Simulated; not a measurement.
**BaP2Rh2 (I4/mmm): equation of state with a fit in Python**

Where is the equilibrium volume of BaP2Rh2 (I4/mmm), and how stiff is it? Wanted for BaP2Rh2 (I4/mmm): an equation of state with a fit.

Computed with the Python package of the program. Level of theory: DFT PBEsol, plane waves, PAW.

**1. Starting point**

It takes space group I4/mmm (No. 139, tetragonal). Conventional cell: a = 3.950 Å, b = 3.950 Å, c = 12.791 Å, α = 90.00°, β = 90.00°, γ = 90.00°. Ba (site symmetry 4/mmm) has 8 P at 3.40 Å and 8 Rh at 3.76 Å as nearest neighbours. Around P (site symmetry 4mm) lie 4 Rh at 2.35 Å and 4 Ba at 3.40 Å. Around Rh (site symmetry -4m2) lie 4 P at 2.35 Å.

The script holds or builds the structure itself.

**2. The code**

File run_eos.py:

```python
import dft as az
import numpy as np

vectors0 = np.array([
    [-1.97503, 1.97503, 6.39543],
    [1.97503, -1.97503, 6.39543],
    [1.97503, 1.97503, -6.39543],
])
sites = [
    ("Ba", [0.0, 0.0, 0.0]),
    ("P", [0.65093, 0.65093, 0.0]),
    ("P", [0.34907, 0.34907, 0.0]),
    ("Rh", [0.75, 0.25, 0.5]),
    ("Rh", [0.25, 0.75, 0.5]),
]


def make_crystal(cell):
    crystal = az.Crystal(lattice=az.Lattice.of(cell))
    for symbol, position in sites:
        crystal = crystal.atom(symbol, position)
    return crystal


def main() -> None:
    volumes, energies, pressures = [], [], []
    for scale in np.linspace(0.92, 1.08, 7):
        cell = vectors0 * scale ** (1 / 3)
        base = (
            make_crystal(cell).calculation()
            .functional("pbesol")
            .occupations("Methfessel-Paxton")
            .basis(420)
            .pseudopotentials("paw")
            .kpoints(10, 10, 10)
            .stress()
        )
        data = base.run(threads=1, pin="off").report
        volumes.append(abs(np.linalg.det(cell)) / len(sites))
        energies.append(data["free_energy_ev"] / len(sites))
        pressures.append(np.trace(data["stress_gpa"]) / 3)
        print(f"V = {volumes[-1]:8.4f} A^3/atom  F = {energies[-1]:.5f} eV/atom  P = {pressures[-1]:8.3f} GPa")

    x = np.array(volumes) ** (-2 / 3)
    poly = np.polynomial.Polynomial.fit(x, energies, 3).convert()
    roots = poly.deriv().roots()
    x0 = min((r.real for r in roots if abs(r.imag) < 1e-9 and poly.deriv(2)(r.real) > 0), key=lambda r: abs(r - x.mean()))
    v0 = x0 ** -1.5
    b0 = 4 / 9 * poly.deriv(2)(x0) * v0 ** (-7 / 3) * 160.21766
    b1 = 4 + 2 / 3 * x0 * poly.deriv(3)(x0) / poly.deriv(2)(x0)
    print(f"V0 = {v0:.4f} A^3/atom, B0 = {b0:.1f} GPa, dB/dP = {b1:.2f}")


if __name__ == "__main__":
    main()
```

**3. The calls as engine input**

The package turns the script's settings into the engine's input (first run):

```yaml
crystal:
  lattice:
    - [-1.9208921094470273, 1.9208921094470273, 6.220123756864859]
    - [1.9208921094470273, -1.9208921094470273, 6.220123756864859]
    - [1.9208921094470273, 1.9208921094470273, -6.220123756864859]
  atoms:
    - { symbol: Ba, position: [0.0, 0.0, 0.0] }
    - { symbol: P, position: [0.65093, 0.65093, 0.0] }
    - { symbol: P, position: [0.34907, 0.34907, 0.0] }
    - { symbol: Rh, position: [0.75, 0.25, 0.5] }
    - { symbol: Rh, position: [0.25, 0.75, 0.5] }
basis:
  ecutwfc: 420.0
kpoints:
  mp_grid:
    grid: [10, 10, 10]
hamiltonian:
  xc: pbesol
  pseudopotentials:
    kind: paw
scf:
  occupations:
    method: methfessel_paxton
output:
  stress: true
```

**4. Running it**

Started as:

```sh
python run_eos.py
```

The program printed:

```text
V =  18.3609 A^3/atom  F = -4005.03821 eV/atom  P =    8.429 GPa
V =  18.8931 A^3/atom  F = -4005.05843 eV/atom  P =    3.864 GPa
V =  19.4253 A^3/atom  F = -4005.06461 eV/atom  P =   -0.039 GPa
V =  19.9575 A^3/atom  F = -4005.05879 eV/atom  P =   -3.377 GPa
V =  20.4897 A^3/atom  F = -4005.04272 eV/atom  P =   -6.227 GPa
V =  21.0219 A^3/atom  F = -4005.01788 eV/atom  P =   -8.660 GPa
V =  21.5541 A^3/atom  F = -4004.98558 eV/atom  P =  -10.732 GPa
V0 = 19.4192 A^3/atom, B0 = 131.8 GPa, dB/dP = 4.75
```

Wall time 2.3 min (1 thread of Arm Neoverse V1, shared host); peak memory 0.61 GiB.

**5. What changed from run to run**

The engine's inputs for some of the other runs:

Run 2, against run 1:

```diff
@@ -3,3 +3,3 @@
-    - [-1.9208921094470273, 1.9208921094470273, 6.220123756864859]
-    - [1.9208921094470273, -1.9208921094470273, 6.220123756864859]
-    - [1.9208921094470273, 1.9208921094470273, -6.220123756864859]
+    - [-1.939274969085231, 1.939274969085231, 6.279650089131182]
+    - [1.939274969085231, -1.939274969085231, 6.279650089131182]
+    - [1.939274969085231, 1.939274969085231, -6.279650089131182]
```

Run 3, against run 1:

```diff
@@ -3,3 +3,3 @@
-    - [-1.9208921094470273, 1.9208921094470273, 6.220123756864859]
-    - [1.9208921094470273, -1.9208921094470273, 6.220123756864859]
-    - [1.9208921094470273, 1.9208921094470273, -6.220123756864859]
+    - [-1.9573157722260452, 1.9573157722260452, 6.338068793470285]
+    - [1.9573157722260452, -1.9573157722260452, 6.338068793470285]
+    - [1.9573157722260452, 1.9573157722260452, -6.338068793470285]
```

Run 7, against run 1:

```diff
@@ -3,3 +3,3 @@
-    - [-1.9208921094470273, 1.9208921094470273, 6.220123756864859]
-    - [1.9208921094470273, -1.9208921094470273, 6.220123756864859]
-    - [1.9208921094470273, 1.9208921094470273, -6.220123756864859]
+    - [-2.026352276378926, 2.026352276378926, 6.561618881192729]
+    - [2.026352276378926, -2.026352276378926, 6.561618881192729]
+    - [2.026352276378926, 2.026352276378926, -6.561618881192729]
```

**6. The runs side by side**

From the records of these 7 runs:

| run | volume (Å³/atom) | energy from run 3 (meV/atom) | pressure (GPa) | SCF cycles | CPU time (s) |
| --- | --- | --- | --- | --- | --- |
| 1 | 18.361 | 26.40 | 8.43 | 7 | 17 |
| 2 | 18.893 | 6.18 | 3.86 | 7 | 17 |
| 3 | 19.425 | 0.00 | -0.04 | 7 | 19 |
| 4 | 19.958 | 5.82 | -3.38 | 7 | 20 |
| 5 | 20.490 | 21.90 | -6.23 | 7 | 20 |
| 6 | 21.022 | 46.73 | -8.66 | 7 | 20 |
| 7 | 21.554 | 79.03 | -10.73 | 7 | 21 |

Energies are free energies F = E - TS of the smeared occupations. 

**7. Outcome**

| quantity | value |
| --- | --- |
| runs compared | 7 |
| range of energy | 79.03 meV/atom |
| lowest point, volume (Å³/atom) | 19.425 |
| equilibrium volume (fit) | 19.42 Å³/atom |
| bulk modulus (fit) | 132 GPa |

In words: A third-order Birch-Murnaghan fit through the 7 points has its minimum at 19.42 Å³ an atom, 2.7 % below the typed cell, with a bulk modulus of 132 GPa and dB/dP = 4.7. From that minimum the energy rises by 26.4 meV an atom on the compressed side and 79.0 meV on the expanded side. Reading the output:
- No spin polarisation was allowed.
- Shape and fractional positions are held along the curve, so the bulk modulus is an upper value where they are free to relax.
- Pressure is positive in compression.
- This cell is a computed structure, which may not be the phase found in nature.
